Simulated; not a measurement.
Structure optimisation: tungsten, omega (AlB2-type)

These are results of DFT, PBE, plane waves (420 eV) with PAW, scalar-relativistic, not measurements.

k-point mesh 8×8×11, Fermi-Dirac smearing 0.1 eV, no spin polarisation. Cell and atoms relax.

Starting structure:

```yaml
crystal:
  lattice:
    - [4.4740055658, 0.0, 0.0]
    - [-2.2370027829, 3.8746024767, 0.0]
    - [0.0, 0.0, 2.7425654118]
  atoms:
    - { symbol: W, position: [0.0, 0.0, 0.0] }
    - { symbol: W, position: [0.3333333333, 0.6666666667, 0.5] }
    - { symbol: W, position: [0.6666666667, 0.3333333333, 0.5] }
hamiltonian:
  xc: pbe
  pseudopotentials:
    kind: paw
    paw:
      W: "pseudopotentials/W.paw"
basis:
  ecutwfc: 420
  fft_grid_basis: typed
kpoints:
  mp_grid: { grid: [8, 8, 11], shift: [0, 0, 0] }
magnetization:
  spin_polarized: false
scf:
  occupations: { method: fermi_dirac, width: 0.1 }
relax:
  max_steps: 60
  f_tol: 0.01
  cell: {}
```

What cell does the relaxation end in?

P6/mmm with a = 4.687 Å, c = 2.610 Å (c/a = 0.557); 16.55 Å³ per atom against 15.85 at the start (4.4 %).

How much energy does the relaxation gain?

162.0 meV per atom.

Cost: the PBE relaxation behind this (3 atoms in its input) took 31 s on one thread of Intel Xeon Platinum 8259CL (Skylake/Cascade Lake). Command: `dft run input.yaml --threads 1 --pin off --max-ram 3584MiB --backend cpu --events-out ev --progress --plain --runs-dir out`. The host was shared with other jobs. The program was a development build.
